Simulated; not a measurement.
ScAl3 (P-6m2)

Level of theory: DFT PBE, scalar-relativistic, plane waves, PAW.

Settings: cutoff 420 eV, Γ-centred mesh 18×18×6 on the computed 4-atom cell, Gaussian smearing of 0.10 eV; no spin polarisation.

The structure is relaxed at this level of theory with its symmetry kept, and needn't be the ground state of this composition.

Space group P-6m2 (No. 187). a = 3.048 Å, b = 3.048 Å, c = 9.207 Å, α = 90.00°, β = 90.00°, γ = 120.00°
```tsv
atom	site	symmetry	x	y	z
Sc	1a	-6m2	0.0000	0.0000	0.0000
Al	1b	-6m2	0.0000	0.0000	0.5000
Al	2i	3m.	0.6667	0.3333	0.2599
```

| Item | Value |
| --- | --- |
| Space group | P-6m2 (No. 187) |
| Volume per atom | 18.53 Å³ |
| Formation energy from the elements' standard states (uncorrected) | -0.076 eV/atom |
| Kohn–Sham band gap | none (metal) |
| Density of states at the Fermi level | 2.9 states/eV per cell |
| Orbital (Löwdin) character within 0.5 eV of the Fermi level | Sc 3d 44 %, Al 3p 37 %, Al 3s 12 %, unprojected 5 % |
| Bader charge by site (e) | Sc (1 in the cell) 0.86, Al (1 in the cell) -0.16, Al (2 in the cell) -0.35 |

Another cell of ScAl3 relaxed alike, in Pm-3m, lies 0.38 eV/atom lower, so this cell isn't the stable form at this level.

The cell was found from a structure generator's guess, not taken from experiment. Löwdin shares on free-atom orbitals overweight diffuse shells.

Wall times with 4 atoms in the input, where recorded: PBE cell relaxation (2 runs), 26 s to 2.2 min each; PBE single point, 88 s. They ran on one thread of Intel Xeon Platinum 8259CL (Skylake/Cascade Lake). Each time covers all that its run computed. The hosts were shared with other jobs. The program was a development build.
